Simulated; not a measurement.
## KMnF₃: relaxation

Run with:

```bash
dft run input.yaml --threads 2 --pin off --max-ram 4096MiB --backend cpu --events-out ev --progress --plain --runs-dir out
```

input.yaml:

```yaml
crystal:
  lattice:
    - [4.174139, 0.003415, 0.001691]
    - [0.003415, 4.180545, 0.018261]
    - [0.001691, 0.018261, 4.219944]
  atoms:
    - { symbol: F, position: [0.493248, 0.026026, 0.992487] }
    - { symbol: F, position: [0.988992, 0.513348, 0.020581] }
    - { symbol: F, position: [0.996987, 0.99789, 0.522949] }
    - { symbol: K, position: [0.493316, 0.500087, 0.509252] }
    - { symbol: Mn, position: [0.991442, 0.000169, 0.017959] }
kpoints:
  mp_grid: { grid: [4, 4, 4], shift: [0.0, 0.5, 0.0] }
magnetization:
  spin_polarized: true
scf:
  occupations: { method: fermi_dirac }
  lower_state_search: "off"
hamiltonian:
  pseudopotentials: { kind: paw }
  xc: r2scan
basis:
  ecutwfc: 500
  fft_grid_basis: typed
relax:
  max_steps: 40
  cell: { p_target: 20.0 }
output:
  forces: true
  stress: true
  eigenvalues: true
  populations: true
  elf: true
  write_potential: true
  volumetric_format: npy
  dos:
    e_range: [-12, 8]
    de: 0.05
    projected: { site_lists: { F: [F], K: [K], Mn: [Mn] } }
  bader: false
checkpoint:
  read: saved_state
```

Origin of the cell: a strained cell with displaced atoms, so it need not be a known compound.

The smearing width isn't typed, so it takes its default of 0.1 eV.

The saved state is a converged single point of the same cell, with its larger moments on Mn5 up.

Steps («new basis» is an SCF on plane waves selected anew at the same cell):

| step | ΔH (meV/atom) | max force component (eV/Å) | P (GPa) | volume (Å³) | SCF iterations | step was |
| --- | --- | --- | --- | --- | --- | --- |
| 1 | 0.0 | 0.411 | -0.15 | 73.64 | 10 | accepted |
| 2 | -177.7 | 0.272 | 13.83 | 63.83 | 8 | accepted |
| 3 | -188.9 | 0.087 | 22.42 | 60.22 | 7 | accepted |
| 4 | -191.0 | 0.006 | 19.95 | 61.20 | 8 | accepted |
| 5 | -191.0 | 0.001 | 20.00 | 61.18 | 6 | accepted |
| 6 | -188.3 | 0.001 | 20.02 | 61.18 | 7 | new basis |

The starting structure.

Space group P1 (No. 1); the run's cell has a = 4.174 Å, b = 4.181 Å, c = 4.220 Å, α = 89.50°, β = 89.95°, γ = 89.91°. Shortest distances: F–Mn 2.04 Å, F–K 2.83 Å, F–F 2.87 Å, K–Mn 3.60 Å.

After:

Space group Pm-3m (No. 221); the run's cell has a = 3.940 Å, b = 3.941 Å, c = 3.940 Å, α = 89.98°, β = 90.01°, γ = 90.01°. Shortest distances: F–Mn 1.97 Å, F–K 2.78 Å, F–F 2.78 Å, K–Mn 3.41 Å.

```yaml
crystal:
  lattice:
    - [3.94002, -0.00026, -0.00040]
    - [-0.00027, 3.94050, 0.00074]
    - [-0.00040, 0.00075, 3.94038]
  atoms:
    - { symbol: F, position: [0.49280, 0.00811, 0.01203] }
    - { symbol: F, position: [0.99261, 0.50750, 0.01326] }
    - { symbol: F, position: [0.99299, 0.00692, 0.51265] }
    - { symbol: K, position: [0.49280, 0.50750, 0.51265] }
    - { symbol: Mn, position: [0.99280, 0.00749, 0.01265] }
```

| Item | Value |
| --- | --- |
| Enthalpy lowered by | 188.3 meV/atom |
| Volume change | -16.92 % |
| Final pressure | 20.02 GPa |
| Relaxation steps listed | 6 |
| Gap on the mesh | 1.84 eV |
| Site moments at the end (small spheres, which read low) | Mn5 +4.1 μB |
| Total moment | 5.00 μB |

Caveats: the magnetic state was chosen at the start cell and may not be the lowest after relaxing.

Time: 270 s of wall time on 2 CPU thread(s) of a shared host, from a saved density.
